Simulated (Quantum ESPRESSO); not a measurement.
# AlCl (Fm-3m) in Quantum ESPRESSO: a series of runs, part 3 of 3

Quantum ESPRESSO 7.5.

## Step 4: Phonons, PBE

File pw.in:

```
&CONTROL
  calculation = 'scf'
  prefix = 'pwscf'
  outdir = './tmp'
  pseudo_dir = './pseudo'
  tprnfor = .true.
  tstress = .true.
  disk_io = 'low'
/
&SYSTEM
  ibrav = 0
  nat = 2
  ntyp = 2
  ecutwfc = 55
  ecutrho = 440
  nbnd = 10
  occupations = 'smearing'
  smearing = 'fd'
  degauss = 0.00367493
/
&ELECTRONS
  conv_thr = 4d-10
  electron_maxstep = 120
  mixing_beta = 0.5
/
ATOMIC_SPECIES
Al    26.9815 Al.pbe-n-kjpaw_psl.1.0.0.UPF
Cl    35.4500 cl_pbe_v1.4.uspp.F.UPF
CELL_PARAMETERS angstrom
   0.0000000000    2.8486347600    2.8486347600
   2.8486347600    0.0000000000    2.8486347600
   2.8486347600    2.8486347600    0.0000000000
ATOMIC_POSITIONS crystal
Al     0.5000000000    0.5000000000    0.5000000000
Cl     0.0000000000    0.0000000000    0.0000000000
K_POINTS automatic
6 6 6 1 1 1
```

File gamma.in:

```
&CONTROL
  calculation = 'bands'
  prefix = 'pwscf'
  outdir = './tmp'
  pseudo_dir = './pseudo'
  disk_io = 'low'
  verbosity = 'high'
/
&SYSTEM
  ibrav = 0
  nat = 2
  ntyp = 2
  ecutwfc = 55
  ecutrho = 440
  nbnd = 10
  occupations = 'smearing'
  smearing = 'fd'
  degauss = 0.00367493
/
&ELECTRONS
  conv_thr = 1d-08
  electron_maxstep = 120
  mixing_beta = 0.5
  diago_full_acc = .true.
  startingwfc = 'random'
/
ATOMIC_SPECIES
Al    26.9815 Al.pbe-n-kjpaw_psl.1.0.0.UPF
Cl    35.4500 cl_pbe_v1.4.uspp.F.UPF
CELL_PARAMETERS angstrom
   0.0000000000    2.8486347600    2.8486347600
   2.8486347600    0.0000000000    2.8486347600
   2.8486347600    2.8486347600    0.0000000000
ATOMIC_POSITIONS crystal
Al     0.5000000000    0.5000000000    0.5000000000
Cl     0.0000000000    0.0000000000    0.0000000000
K_POINTS crystal
1
0.0 0.0 0.0 1
```

File scf2.in:

```
&CONTROL
  calculation = 'scf'
  prefix = 'pwscf'
  outdir = './tmp'
  pseudo_dir = './pseudo'
  tprnfor = .true.
  tstress = .true.
  disk_io = 'low'
/
&SYSTEM
  ibrav = 0
  nat = 2
  ntyp = 2
  ecutwfc = 55
  ecutrho = 440
  nbnd = 10
  occupations = 'fixed'
/
&ELECTRONS
  conv_thr = 1d-13
  electron_maxstep = 120
  mixing_beta = 0.5
  startingpot = 'file'
/
ATOMIC_SPECIES
Al    26.9815 Al.pbe-n-kjpaw_psl.1.0.0.UPF
Cl    35.4500 cl_pbe_v1.4.uspp.F.UPF
CELL_PARAMETERS angstrom
   0.0000000000    2.8486347600    2.8486347600
   2.8486347600    0.0000000000    2.8486347600
   2.8486347600    2.8486347600    0.0000000000
ATOMIC_POSITIONS crystal
Al     0.5000000000    0.5000000000    0.5000000000
Cl     0.0000000000    0.0000000000    0.0000000000
K_POINTS automatic
6 6 6 1 1 1
```

File ph.in:

```
phonons of AlCl
&INPUTPH
  prefix = 'pwscf'
  outdir = './tmp'
  tr2_ph = 1d-18
  fildyn = 'dyn'
  niter_ph = 90
  alpha_mix(1) = 0.7
  epsil = .true.
/
0.0000000000 0.0000000000 0.0000000000
```

File dynmat.in:

```
&INPUT
  fildyn = 'dyn'
  asr = 'crystal'
  lperm = .true.
  filout = 'dynmat.disp'
  fileig = 'dynmat.eig'
/
```

File dynmat_lo.in:

```
&INPUT
  fildyn = 'dyn'
  asr = 'crystal'
  filout = 'dynmat_lo.disp'
  fileig = 'dynmat_lo.eig'
  q(1) = 0
  q(2) = 0
  q(3) = 1
/
```

Potentials or basis: SSSP 1.3 efficiency PBE.

Launch:

```console
> OMP_NUM_THREADS=1 pw.x -in pw.in > pw.out
> OMP_NUM_THREADS=1 pw.x -in gamma.in > gamma.out
> OMP_NUM_THREADS=1 pw.x -in scf2.in > scf2.out
> OMP_NUM_THREADS=1 ph.x -in ph.in > ph.out
> OMP_NUM_THREADS=1 dynmat.x -in dynmat.in > dynmat.out
> OMP_NUM_THREADS=1 dynmat.x -in dynmat_lo.in > dynmat_lo.out
```

pw.out:

```text
This program is part of the open-source Quantum ESPRESSO suite
     for quantum simulation of materials; please cite
         "P. Giannozzi et al., J. Phys.:Condens. Matter 21 395502 (2009);
         "P. Giannozzi et al., J. Phys.:Condens. Matter 29 465901 (2017);
         "P. Giannozzi et al., J. Chem. Phys. 152 154105 (2020);
     in publications or presentations arising from this work. More details at

     file Al.pbe-n-kjpaw_psl.1.0.0.UPF: wavefunction(s)  3S 3P renormalized
     Message from routine setup:
     using ibrav=0 with symmetry is DISCOURAGED, use correct ibrav instead

     G-vector sticks info
     --------------------
     sticks:   dense  smooth     PW     G-vecs:    dense   smooth      PW
     Sum        1765     871    265                48671    17153    2891

     Using Slab Decomposition

     bravais-lattice index     =            0
     lattice parameter (alat)  =       7.6129  a.u.
     unit-cell volume          =     311.9873 (a.u.)^3
     number of atoms/cell      =            2
     number of atomic types    =            2
     number of electrons       =        10.00
     number of Kohn-Sham states=           10
     kinetic-energy cutoff     =      55.0000  Ry
     charge density cutoff     =     440.0000  Ry
     scf convergence threshold =      4.0E-10
     mixing beta               =       0.5000
     number of iterations used =            8  plain     mixing
     Exchange-correlation=  SLA  PW   PBX  PBC
                           (   1   4   3   4   0   0   0)

     celldm(1)=   7.612909  celldm(2)=   0.000000  celldm(3)=   0.000000
     celldm(4)=   0.000000  celldm(5)=   0.000000  celldm(6)=   0.000000

[... 8 lines left out ...]
               b(3) = (  0.707107  0.707107 -0.707107 )

     PseudoPot. # 1 for Al read from file:
     Al.pbe-n-kjpaw_psl.1.0.0.UPF
[... 119 lines left out ...]

     negative rho (up, down):  1.468E-02 0.000E+00

     total energy              =     -72.81998274 Ry
     estimated scf accuracy    <       0.00001060 Ry
[... 37 lines left out ...]
     iteration #  9     ecut=    55.00 Ry     beta= 0.50
     Davidson diagonalization with overlap
     ethr =  5.14E-12,  avg # of iterations =  3.5

     negative rho (up, down):  1.468E-02 0.000E+00

     End of self-consistent calculation

          k = 0.0589 0.0589 0.0589 (  2124 PWs)   bands (ev):

   -11.5983   0.3743   0.9412   0.9412   2.2427  10.1642  10.4439  10.4439
    11.2913  11.2913
[... 73 lines left out ...]
   -11.1339  -1.1681  -0.0415   0.1652   2.6146   8.2924   9.5368  10.5110
    10.6868  14.8325

          k =-0.5303 0.1768-0.0589 (  2152 PWs)   bands (ev):

   -11.1843  -1.2779  -0.0340   0.2449   3.6622   8.1204   8.7702   9.5305
    11.1497  15.1971

          k =-0.4125 0.0589 0.0589 (  2138 PWs)   bands (ev):
[... 51 lines left out ...]
   -11.1980  -1.8105   0.1848   0.6743   5.2064   6.4562   8.3526   8.8018
    13.1018  14.2136

     the Fermi energy is     5.8753 ev

!    total energy              =     -72.81999002 Ry
     estimated scf accuracy    <          5.3E-12 Ry
     smearing contrib. (-TS)   =      -0.00001787 Ry
     internal energy E=F+TS    =     -72.81997215 Ry

     The total energy is F=E-TS. E is the sum of the following terms:
     one-electron contribution =      -3.53483568 Ry
     hartree contribution      =       6.22588795 Ry
     xc contribution           =     -11.87990592 Ry
     ewald contribution        =     -28.95065045 Ry
     one-center paw contrib.   =     -34.68046805 Ry

     convergence has been achieved in   9 iterations

     negative rho (up, down):  1.468E-02 0.000E+00

     Forces acting on atoms (cartesian axes, Ry/au):

     atom    1 type  1   force =     0.00000000    0.00000000    0.00000000
     atom    2 type  2   force =    -0.00000000   -0.00000000   -0.00000000

     Total force =     0.000000     Total SCF correction =     0.000000

     Computing stress (Cartesian axis) and pressure

     negative rho (up, down):  1.468E-02 0.000E+00
          total   stress  (Ry/bohr**3)                   (kbar)     P=       56.42
   0.00038353   0.00000000   0.00000000           56.42        0.00        0.00
   0.00000000   0.00038353   0.00000000            0.00       56.42        0.00
   0.00000000   0.00000000   0.00038353            0.00        0.00       56.42

=------------------------------------------------------------------------------=
   JOB DONE.
=------------------------------------------------------------------------------=
```

gamma.out:

```text
This program is part of the open-source Quantum ESPRESSO suite
     for quantum simulation of materials; please cite
         "P. Giannozzi et al., J. Phys.:Condens. Matter 21 395502 (2009);
         "P. Giannozzi et al., J. Phys.:Condens. Matter 29 465901 (2017);
         "P. Giannozzi et al., J. Chem. Phys. 152 154105 (2020);
     in publications or presentations arising from this work. More details at

[... 592 lines left out ...]
          k = 0.0000 0.0000 0.0000 (  2109 PWs)   bands (ev):

   -11.6226   0.9536   0.9536   0.9536   1.6404  10.9871  10.9871  10.9871
    11.1143  11.1143

=------------------------------------------------------------------------------=
   JOB DONE.
=------------------------------------------------------------------------------=
```

scf2.out:

```text
This program is part of the open-source Quantum ESPRESSO suite
     for quantum simulation of materials; please cite
         "P. Giannozzi et al., J. Phys.:Condens. Matter 21 395502 (2009);
         "P. Giannozzi et al., J. Phys.:Condens. Matter 29 465901 (2017);
         "P. Giannozzi et al., J. Chem. Phys. 152 154105 (2020);
[... 362 lines left out ...]
   0.00000000   0.00038362   0.00000000            0.00       56.43        0.00
   0.00000000   0.00000000   0.00038362            0.00        0.00       56.43

=------------------------------------------------------------------------------=
   JOB DONE.
=------------------------------------------------------------------------------=
```

Wall time 4.3 min (1 thread of Intel Xeon 6975P-C (Granite Rapids), shared host); peak memory 0.22 GiB.

What came out:

* Free energy: -990.7664 eV
* Pressure after relaxing: 5.6 GPa
* Electronic dielectric tensor (diagonal): 26.49
* Born charges (mean of the diagonal): Al +2.72; Cl -2.62 e
* Highest phonon frequency at Γ, LO-TO splitting left out: 110 cm⁻¹
* Static dielectric tensor (diagonal): 67.27

Phonon frequencies in cm⁻¹ (negative: imaginary):
```csv
q point,frequencies
"(0.000, 0.000, 0.000)",1 1 1 110 110 110
```

Electronic dielectric tensor:
```
26.49  0.00  0.00
 0.00 26.49  0.00
 0.00  0.00 26.49
```

Born effective charge tensors (e):
atom 1, Al
```
2.72 0.00 0.00
0.00 2.72 0.00
0.00 0.00 2.72
```
atom 2, Cl
```
-2.62  0.00  0.00
 0.00 -2.62  0.00
 0.00  0.00 -2.62
```

Optical modes at Γ, degenerate ones joined, polar ones without the macroscopic field:
```csv
cm⁻¹,components,symmetry,active in,"IR intensity, summed ((D/Å)²/amu)"
110,3,T1u,IR,32.21
```

Zone-centre frequencies without and with the macroscopic field along z (cm⁻¹):
|  | optical modes in rising order |
| --- | --- |
| without | 110 110 110 |
| with the field | 110 110 176 |

Static dielectric tensor, electrons and zone-centre modes:
```
67.27  0.00  0.00
 0.00 67.27  0.00
 0.00  0.00 67.27
```

Caveat: the mesh is thin for the dielectric tensor, Born charges and intensities, which usually come out too large; the cell is more than 3 GPa from zero pressure, which shifts response properties; the gap on the mesh is small and may close between mesh points, in which case fixed occupations spoil the response; the Born charges break their sum rule by 0.09 e, a sign of too thin a mesh.

## Step 5: Phonons, PBE

Edit pw.in of step 4 so:

```diff
@@ -13,5 +13,4 @@
   ntyp = 2
-  ecutwfc = 55
-  ecutrho = 440
-  nbnd = 10
+  ecutwfc = 75
+  nbnd = 15
   occupations = 'smearing'
@@ -26,4 +25,4 @@
 ATOMIC_SPECIES
-Al    26.9815 Al.pbe-n-kjpaw_psl.1.0.0.UPF
-Cl    35.4500 cl_pbe_v1.4.uspp.F.UPF
+Al    26.9815 Al_ONCV_PBE-1.2.upf
+Cl    35.4500 Cl_ONCV_PBE-1.2.upf
 CELL_PARAMETERS angstrom
```

Edit gamma.in of step 4 so:

```diff
@@ -12,5 +12,4 @@
   ntyp = 2
-  ecutwfc = 55
-  ecutrho = 440
-  nbnd = 10
+  ecutwfc = 75
+  nbnd = 15
   occupations = 'smearing'
@@ -27,4 +26,4 @@
 ATOMIC_SPECIES
-Al    26.9815 Al.pbe-n-kjpaw_psl.1.0.0.UPF
-Cl    35.4500 cl_pbe_v1.4.uspp.F.UPF
+Al    26.9815 Al_ONCV_PBE-1.2.upf
+Cl    35.4500 Cl_ONCV_PBE-1.2.upf
 CELL_PARAMETERS angstrom
```

Edit scf2.in of step 4 so:

```diff
@@ -13,5 +13,4 @@
   ntyp = 2
-  ecutwfc = 55
-  ecutrho = 440
-  nbnd = 10
+  ecutwfc = 75
+  nbnd = 15
   occupations = 'fixed'
@@ -25,4 +24,4 @@
 ATOMIC_SPECIES
-Al    26.9815 Al.pbe-n-kjpaw_psl.1.0.0.UPF
-Cl    35.4500 cl_pbe_v1.4.uspp.F.UPF
+Al    26.9815 Al_ONCV_PBE-1.2.upf
+Cl    35.4500 Cl_ONCV_PBE-1.2.upf
 CELL_PARAMETERS angstrom
```

ph.in is that of step 4.

dynmat.in is that of step 4.

dynmat_lo.in is that of step 4.

Potentials or basis: SG15 PBE 1.2.

Launch:

```console
> OMP_NUM_THREADS=1 pw.x -in pw.in > pw.out
> OMP_NUM_THREADS=1 pw.x -in gamma.in > gamma.out
> OMP_NUM_THREADS=1 pw.x -in scf2.in > scf2.out
> OMP_NUM_THREADS=1 ph.x -in ph.in > ph.out
> OMP_NUM_THREADS=1 dynmat.x -in dynmat.in > dynmat.out
> OMP_NUM_THREADS=1 dynmat.x -in dynmat_lo.in > dynmat_lo.out
```

pw.out:

```text
This program is part of the open-source Quantum ESPRESSO suite
     for quantum simulation of materials; please cite
[... 9 lines left out ...]
     --------------------
     sticks:   dense  smooth     PW     G-vecs:    dense   smooth      PW
     Sum        1189    1189    361                27317    27317    4477

     Using Slab Decomposition

     bravais-lattice index     =            0
     lattice parameter (alat)  =       7.6129  a.u.
     unit-cell volume          =     311.9873 (a.u.)^3
     number of atoms/cell      =            2
     number of atomic types    =            2
     number of electrons       =        18.00
     number of Kohn-Sham states=           15
     kinetic-energy cutoff     =      75.0000  Ry
     charge density cutoff     =     300.0000  Ry
     scf convergence threshold =      4.0E-10
     mixing beta               =       0.5000
     number of iterations used =            8  plain     mixing
[... 228 lines left out ...]

          k =-0.5303 0.1768-0.0589 (  3418 PWs)   bands (ev):

   -97.3290 -58.8272 -58.8272 -58.8272 -10.1244  -0.2402   1.0021   1.2807
     4.7178   9.1819   9.8584  10.6056  12.2332  16.4626  17.2405

          k =-0.4125 0.0589 0.0589 (  3434 PWs)   bands (ev):
[... 51 lines left out ...]
   -97.3290 -58.8273 -58.8272 -58.8272 -10.1380  -0.7725   1.2212   1.7101
     6.2613   7.5122   9.4466   9.8736  14.2162  15.3466  15.9203

     the Fermi energy is     6.9282 ev

!    total energy              =    -168.62646606 Ry
     estimated scf accuracy    <          2.1E-10 Ry
     smearing contrib. (-TS)   =      -0.00001740 Ry
     internal energy E=F+TS    =    -168.62644866 Ry

     The total energy is F=E-TS. E is the sum of the following terms:
     one-electron contribution =    -105.75722441 Ry
     hartree contribution      =      46.42685999 Ry
     xc contribution           =     -21.31346625 Ry
     ewald contribution        =     -87.98261799 Ry

     convergence has been achieved in   8 iterations

     Forces acting on atoms (cartesian axes, Ry/au):

     atom    1 type  1   force =    -0.00000000   -0.00000000    0.00000000
     atom    2 type  2   force =     0.00000000   -0.00000000    0.00000000

     Total force =     0.000000     Total SCF correction =     0.000000

     Computing stress (Cartesian axis) and pressure

          total   stress  (Ry/bohr**3)                   (kbar)     P=       59.94
   0.00040750   0.00000000   0.00000000           59.94        0.00        0.00
   0.00000000   0.00040750   0.00000000            0.00       59.94        0.00
  -0.00000000   0.00000000   0.00040750           -0.00        0.00       59.94

=------------------------------------------------------------------------------=
   JOB DONE.
=------------------------------------------------------------------------------=
```

gamma.out:

```text
This program is part of the open-source Quantum ESPRESSO suite
     for quantum simulation of materials; please cite
         "P. Giannozzi et al., J. Phys.:Condens. Matter 21 395502 (2009);
         "P. Giannozzi et al., J. Phys.:Condens. Matter 29 465901 (2017);
         "P. Giannozzi et al., J. Chem. Phys. 152 154105 (2020);
     in publications or presentations arising from this work. More details at

[... 578 lines left out ...]

          k = 0.0000 0.0000 0.0000 (  3479 PWs)   bands (ev):

   -97.3290 -58.8270 -58.8270 -58.8270 -10.5642   1.9872   1.9872   1.9872
     2.6858  12.1583  12.1583  12.1583  12.1635  12.1635  12.1635

=------------------------------------------------------------------------------=
   JOB DONE.
=------------------------------------------------------------------------------=
```

Run time: 7.4 min. Hardware: 1 thread of Intel Xeon 6975P-C (Granite Rapids), shared host; peak memory 0.09 GiB.

What came out:

```
Free energy                                             : -2294.2799 eV
Pressure after relaxing                                 : 6.0 GPa
Electronic dielectric tensor (diagonal)                 : 25.75
Born charges (mean of the diagonal)                     : Al +2.73; Cl -2.62 e
Highest phonon frequency at Γ, LO-TO splitting left out : 111 cm⁻¹
Static dielectric tensor (diagonal)                     : 66.32
```

Levels at points of the mesh, in eV from the valence-band top:
| k point | band 7 | band 8 | band 9 | band 10 | band 11 | band 12 |
| --- | --- | --- | --- | --- | --- | --- |
| (0.08, 0.08, 0.08) | -4.71 | -4.71 | -3.40 | 4.58 | 4.86 | 4.86 |

Phonon frequencies in cm⁻¹ (negative: imaginary):
| q point | frequencies |
| --- | --- |
| (0.000, 0.000, 0.000) | -2 -2 -2 111 111 111 |

Electronic dielectric tensor:
```
25.75  0.00  0.00
 0.00 25.75  0.00
 0.00  0.00 25.75
```

Born effective charge tensors (e):
atom 1, Al
```
2.73 0.00 0.00
0.00 2.73 0.00
0.00 0.00 2.73
```
atom 2, Cl
```
-2.62  0.00  0.00
 0.00 -2.62  0.00
 0.00  0.00 -2.62
```

Optical modes at Γ, degenerate ones joined, polar ones without the macroscopic field:
| cm⁻¹ | components | symmetry | active in | IR intensity, summed ((D/Å)²/amu) |
| --- | --- | --- | --- | --- |
| 111 | 3 | T1u | IR | 32.31 |

Zone-centre frequencies without and with the macroscopic field along z (cm⁻¹):
```tsv
	optical modes in rising order
without	111 111 111
with the field	111 111 178
```

Static dielectric tensor, electrons and zone-centre modes:
```
66.32  0.00  0.00
 0.00 66.32  0.00
 0.00  0.00 66.32
```

Caveat: the mesh is thin for the dielectric tensor, Born charges and intensities, which usually come out too large; this potential file gives levels or pressures that part from those of other sets; the cell is more than 3 GPa from zero pressure, which shifts response properties; the gap on the mesh is small and may close between mesh points, in which case fixed occupations spoil the response; the Born charges break their sum rule by 0.12 e, a sign of too thin a mesh.

## Step 6: Overview

| potentials or basis | cutoff (eV) | pressure (GPa) |
| --- | --- | --- |
| GBRV 1.5 PBE | 612 | 5.6 |
| JTH 2.0 PBE | 707 | 5.7 |
| SSSP 1.3 efficiency PBE | 748 | 5.6 |
| SG15 PBE 1.2 | 1020 | 6.0 |

Alike in all rows: task phonons; level PBE; no spin polarisation; cell relaxed; k mesh 6 × 6 × 6, shifted; smearing fermi-dirac 0.05 eV.

Caveats: the cell is more than 3 GPa from zero pressure, which shifts response properties; the gap on the mesh is small and may close between mesh points, in which case fixed occupations spoil the response; this potential file gives levels or pressures that part from those of other sets (some runs).

Absolute energies hang on the potentials; compare differences alone.
